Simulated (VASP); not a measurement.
# Re: kinetic-energy density

Re, P6_3/mmc (no. 194), 2 atoms in the cell. PBE; PAW potentials Re (PBE set).

## Input

INCAR:
```
ALGO = Normal
EDIFF = 1E-7
ENCUT = 520
ISIF = 2
ISMEAR = 1
LASPH = True
LCHARG = True
LREAL = False
LTAU = True
LWAVE = False
NELM = 100
PREC = Accurate
SIGMA = 0.1
```

KPOINTS:
```
k-points
0
Gamma
  9 9 5
```

POSCAR:
```
Re
1.0
    2.7608000000      0.0000000000      0.0000000000
   -1.3804000000      2.3909229348      0.0000000000
    0.0000000000      0.0000000000      4.4582000000
Re
2
Direct
    0.6666666667      0.3333333333      0.7500000000
    0.3333333333      0.6666666667      0.2500000000
```

Commands:
```
cat potpaw_PBE.64/Re/POTCAR > POTCAR
mpirun -np 1 vasp_std > vasp.out
```

## Result

- Kinetic energy of the pseudo orbitals (eV): 292.57

VASP 6.6.1 took 14 s on 1 core (Intel Xeon Platinum 8124M @ 3.00GHz (Skylake/Cascade Lake)), a shared host.
